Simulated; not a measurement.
Structure: BN (honeycomb monolayer), at its r2SCAN minimum. In-plane lattice: a = 2.500 Å, b = 2.500 Å, γ = 120.0°; thickness between the outer nuclei 0.00 Å. B has 3 N at 1.44 Å; N has 3 B at 1.44 Å.

```
B N
1.0
     2.50007    0.00000    0.00000
    -1.25003    2.16512    0.00000
     0.00000    0.00000   24.60000
B N
1 1
Direct
  0.33333 0.66667 0.33333
  0.66667 0.33333 0.33333
```
The sheet repeats along a and b alone.

3 runs of a plane-wave code on this cell differ in the functional (and in the settings that go with it). Levels are in eV from each run's valence top; v1 is the last filled band, c1 the first empty one.

Run A, mean stress -1.8 N/m (compression positive):
```tsv
point	v2	v1	c1	c2
Γ	-1.35	-1.35	4.81	5.87
M	-4.17	-0.93	4.68	9.80
K	-7.08	0.00	4.58	12.17
```

Run B, mean stress -0.7 N/m (compression positive):
```tsv
point	v2	v1	c1	c2
Γ	-1.60	-1.60	6.33	6.96
M	-4.66	-1.00	6.91	12.10
K	-8.02	0.00	6.87	14.38
```

Run C, mean stress +1.7 N/m (compression positive):
```tsv
point	v2	v1	c1	c2
Γ	-1.33	-1.33	4.68	5.56
M	-4.15	-0.91	4.82	9.81
K	-7.17	0.00	4.70	12.40
```

Q: Match the runs to LDA, PBE, PBE0.

A: A is LDA, B is PBE0, C is PBE. In order of the gap: LDA 4.58, PBE 4.68, PBE0 6.33 eV.

These are computed values for a spin-unpolarised cell that may be hypothetical; none is a measurement.

The program warns that its thresholds are loose for a hybrid's stress.

The meshes of the hybrids are coarse, so their gaps aren't converged to the digits shown.

Run times: 5 timed runs behind this (inputs of 2 atoms) took 1.9 to 46 s of wall time each (median 37 s), on 2 threads of AMD EPYC 7R13 (Zen 3), plus one NVIDIA H100 GPU for 3 of the runs. For example: LDA single point, 1.9 s on 2 threads; PBE relaxation, 46 s on one NVIDIA H100 GPU, with 2 threads. This isn't a like-for-like benchmark. The hosts were shared with other jobs. The program was a development build.
